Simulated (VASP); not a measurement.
The system is PtBr2.

```
CELL_PARAMETERS angstrom
3.47538 -2.13048 0.00000
3.47538 2.13048 0.00000
-0.00342 0.00000 4.90102
ATOMIC_POSITIONS crystal
Pt 0.00000 0.00000 0.00000
Br 0.68790 0.68790 0.28890
Br 0.31210 0.31210 0.71110
```

The cell comes from a database or a generator and needn't be the stable form of this composition.

Base run:

* Program: VASP 6.6.1
* Functional: r2SCAN
* Potentials or basis: VASP PAW PBE potentials, release 64 (Pt, Br)
* Cutoff: 520 eV
* k mesh: 5 × 5 × 4
* Occupations: gaussian, width 0.05 eV
* Spin: collinear spin, ferromagnetic start
* Starting moments: [0.5, 0.0, 0.0] μB
* Fixed moment: 0 μB
* Hubbard terms: Pt d U = 3 eV

Its results: pressure -2.5 GPa; net moment 0.00 μB per cell; site moments Pt +0.16; Br -0.08 μB; largest force 1.353 eV/Å.

**Question.** The run is repeated on the same cell with these changes: fixed moment from 0 μB to none; further incar settings from ALGO = Normal; EDIFF = 1e-06 to ALGO = Normal; EDIFF = 1e-07; NBANDS = 23. What comes out?

**Answer.** Pressure -0.2 GPa; net moment 2.00 μB per cell; site moments Pt +1.37; Br +0.26 μB; largest force 1.503 eV/Å.

Caveats: the PAW data sets were made with another functional, which shifts forces and pressure a little; the total moment is fixed, so each spin has its own Fermi level (some runs).

Cost: of two timed runs behind this (r2SCAN+U single point; inputs of 3 atoms), the shorter took 3.7 min of wall time and the longer 7.3 min, on one MPI rank of Intel Xeon 6975P-C (Granite Rapids). Launch command: `mpirun -np 1 vasp_std > vasp.out`. The hosts were shared with other jobs, which can slow a run.
